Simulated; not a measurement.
Molecular dynamics on a 2×2×2 supercell (16 atoms) of HgTe (rocksalt), relaxed with r2SCAN. Forces come from r2SCAN in a plane-wave code: Langevin thermostat and barostat (NPT), 300 K, steps of 2 fs. Spin polarisation is off, nuclei are classical, and the run is far too short for thermal averages. The structure comes from a prototype and may be hypothetical.

```yaml
crystal:
  lattice:
    - [0.0, 6.086904565, 6.086904565]
    - [6.086904565, 0.0, 6.086904565]
    - [6.086904565, 6.086904565, 0.0]
  atoms:
    - { symbol: Hg, position: [0.0, 0.0, 0.0] }
    - { symbol: Te, position: [0.25, 0.25, 0.25] }
    - { symbol: Hg, position: [0.0, 0.0, 0.5] }
    - { symbol: Te, position: [0.25, 0.25, 0.75] }
    - { symbol: Hg, position: [0.0, 0.5, 0.0] }
    - { symbol: Te, position: [0.25, 0.75, 0.25] }
    - { symbol: Hg, position: [0.0, 0.5, 0.5] }
    - { symbol: Te, position: [0.25, 0.75, 0.75] }
    - { symbol: Hg, position: [0.5, 0.0, 0.0] }
    - { symbol: Te, position: [0.75, 0.25, 0.25] }
    - { symbol: Hg, position: [0.5, 0.0, 0.5] }
    - { symbol: Te, position: [0.75, 0.25, 0.75] }
    - { symbol: Hg, position: [0.5, 0.5, 0.0] }
    - { symbol: Te, position: [0.75, 0.75, 0.25] }
    - { symbol: Hg, position: [0.5, 0.5, 0.5] }
    - { symbol: Te, position: [0.75, 0.75, 0.75] }
kpoints:
  mp_grid: { grid: [2, 2, 2] }
hamiltonian:
  xc: r2scan
scf:
  occupations: { method: fermi_dirac, width: 0.026 }
md:
  ensemble: npt_langevin
  temperature: 300
  timestep: 2.0
  n_steps: 40
  initial_velocities: maxwell_boltzmann
  seed: 6947
```

Run as `dft run input.yaml --threads 4 --pin off --max-ram 3686MiB --backend cpu --events-out ev --progress --plain --runs-dir out`. It ended after 7.6 min on 4 threads of Arm Neoverse V1 (shared host), load about 0.9 per core; peak host memory 3.2 GiB.

| step | t (fs) | T (K) | free energy F from step 0 (meV/atom) | kinetic energy (meV/atom) | pressure (GPa) | volume (Å³/atom) | largest force (eV/Å) |
| --- | --- | --- | --- | --- | --- | --- | --- |
| 0 | 0 | 281 | 0.0 | 36.4 | 1.64 | 28.19 | 0.00 |
| 1 | 2 | 272 | -0.1 | 35.2 | 1.61 | 28.20 | 0.03 |
| 2 | 4 | 280 | -0.3 | 36.2 | 1.55 | 28.23 | 0.06 |
| 3 | 6 | 283 | -0.6 | 36.5 | 1.47 | 28.28 | 0.09 |
| 4 | 8 | 280 | -0.9 | 36.2 | 1.36 | 28.33 | 0.12 |
| 5 | 10 | 274 | -1.2 | 35.5 | 1.23 | 28.40 | 0.15 |
| 6 | 12 | 265 | -1.4 | 34.3 | 1.11 | 28.47 | 0.18 |
| 7 | 14 | 276 | -1.6 | 35.6 | 0.98 | 28.54 | 0.20 |
| 8 | 16 | 270 | -1.7 | 34.8 | 0.84 | 28.62 | 0.23 |
| 9 | 18 | 280 | -1.7 | 36.2 | 0.69 | 28.70 | 0.25 |
| 10 | 20 | 284 | -1.7 | 36.8 | 0.54 | 28.79 | 0.27 |
| 11 | 22 | 287 | -1.5 | 37.1 | 0.40 | 28.88 | 0.30 |
| 12 | 24 | 287 | -1.2 | 37.1 | 0.26 | 28.97 | 0.33 |

The temperature starts at 281 K, is lowest at step 6 (265 K, 12 fs) and ends at 287 K. The job's limit cut the run after 12 of 40 steps.

Positions (Å) and forces (eV/Å) at step 12:
```
cell (Å): 0.000 6.142 6.142; 6.142 0.000 6.142; 6.142 6.142 0.000
Hg   0.014  -0.044  -0.035    -0.030   0.060   0.032
Te   3.059   3.050   3.125     0.174   0.104  -0.134
Hg   3.027   3.044   0.017     0.074   0.071  -0.041
Te   6.167   6.171   3.124    -0.296  -0.045  -0.137
Hg   3.044  -0.022   3.056     0.101  -0.006   0.016
Te   6.150   3.118   6.163    -0.165  -0.228   0.107
Hg   6.126   3.101   3.058     0.024  -0.035   0.022
Te   9.202   6.122   6.078     0.255  -0.070   0.082
Hg   0.013   3.072   3.081    -0.085   0.060  -0.033
Te   3.088   6.170   6.156    -0.070   0.057   0.159
Hg   3.083   6.149   3.088    -0.002  -0.009  -0.076
Te   6.173   9.233   6.132    -0.056   0.090   0.017
Hg   3.065   3.075   6.102     0.001  -0.052   0.154
Te   6.202   6.176   9.180     0.005  -0.023  -0.003
Hg   6.166   6.115   6.143    -0.014   0.045   0.004
Te   9.177   9.210   9.250     0.084  -0.016  -0.168
```
